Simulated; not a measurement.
## A series in volume scale on YN

Periodic Kohn-Sham DFT of a crystal at fixed atoms, scaled to volume_scale times the given cell; pressure positive in compression, energy less spherical unpolarised free atoms, largest_vzz the field gradient of largest size among the nuclei. The results are calculated, by an electronic-structure code.

The cell before it is scaled or strained (space group F-43m, No. 216):
```
CELL_PARAMETERS angstrom
0.00000 2.63930 2.63930
2.63930 0.00000 2.63930
2.63930 2.63930 0.00000
ATOMIC_POSITIONS crystal
Y 0.00000 0.00000 0.00000
N 0.25000 0.25000 0.25000
```

Settings of every row: method all-electron LAPW; functional PBE; relativity scalar; k mesh 12x12x12; filling fermi-dirac; smearing width 0.08 eV; basis error target 1 meV/atom; nucleus gaussian.

Atom start moment: 0 on all atoms.

Limits: the cell comes from a prototype or a list of computed structures and needn't be the stable phase.

| row | volume scale | V (Å³/atom) | energy less free atoms (eV/atom) | pressure (GPa) |
| --- | --- | --- | --- | --- |
| 1 | 0.9405 | 17.291 | -7.9184 | 7.763 |
| 2 | 0.97 | 17.834 | -7.9376 | 3.644 |
| 3 | 1 | 18.386 | ? | ? |
| 4 | 1.03 | 18.937 | -7.9383 | -3.118 |
| 5 | 1.06 | 19.488 | -7.9227 | -5.828 |

Question: what energy less free atoms and pressure should row 3 give?

Worked fit of energy less free atoms. Take u = (V_r/V)^(2/3) − 1 with V_r = 18.386 Å³ an atom, which is twice the finite (Eulerian) strain; such expansions in the strain, on which the Birch-Murnaghan equation of state is built, carry the rest volume and the bulk modulus. The shown rows have u = 0.04178, 0.02053, -0.01949, -0.03806. Least squares give energy less free atoms = −7.94377 + 0.0003 × u + 14.54 × u² eV/atom; a straight line predicts inner rows, each left out in turn, worse (root mean square 0.013 against 0.0001 eV/atom). All shown rows lie on it to the printed digit. Its lowest point lies at u = -0.0000, or V = 18.39 Å³ an atom, and the curvature there gives the bulk modulus at fixed shape and fractions, B = (4/9)(1 + u)² E″(u)/V = 113 GPa. The withheld row has u = 0, so the fit gives −7.94377 + 0.0003 × (0) + 14.54 × (0)² = -7.9438 eV/atom.

The calculation gave -7.9437 eV/atom. The fit lies 0.0001 eV/atom (0.4 % of the column's range) below it, one unit of the last digit.

Worked fit of pressure. Take u = (V_r/V)^(2/3) − 1 with V_r = 18.386 Å³ an atom, which is twice the finite (Eulerian) strain; such expansions in the strain, on which the Birch-Murnaghan equation of state is built, carry the rest volume and the bulk modulus. The shown rows have u = 0.04178, 0.02053, -0.01949, -0.03806. Least squares give pressure = 0.0148 + 168.701 × u + 400.13 × u² GPa; a straight line predicts inner rows, each left out in turn, worse (root mean square 0.37 against 0.0077 GPa). The rows lie off it by 0.001, -0.003, 0.003, -0.002. The pressure vanishes at u = -0.0001, or V = 18.39 Å³ an atom, and there the bulk modulus at fixed shape and fractions is B = −V dP/dV = (2/3)(1 + u) dP/du = 112 GPa. The withheld row has u = 0, so the fit gives 0.0148 + 168.701 × (0) + 400.13 × (0)² = 0.015 GPa.

The calculation gave 0.017 GPa. The fit lies 0.002 GPa (12 % of the value, 0.015 % of the column's range) below it; its largest miss of a shown row is 0.003 GPa.

Timing: 4 timed runs behind this (inputs of 2 atoms) took 26 to 30 s of wall time each, on one thread (processor not recorded). The program was a development build.
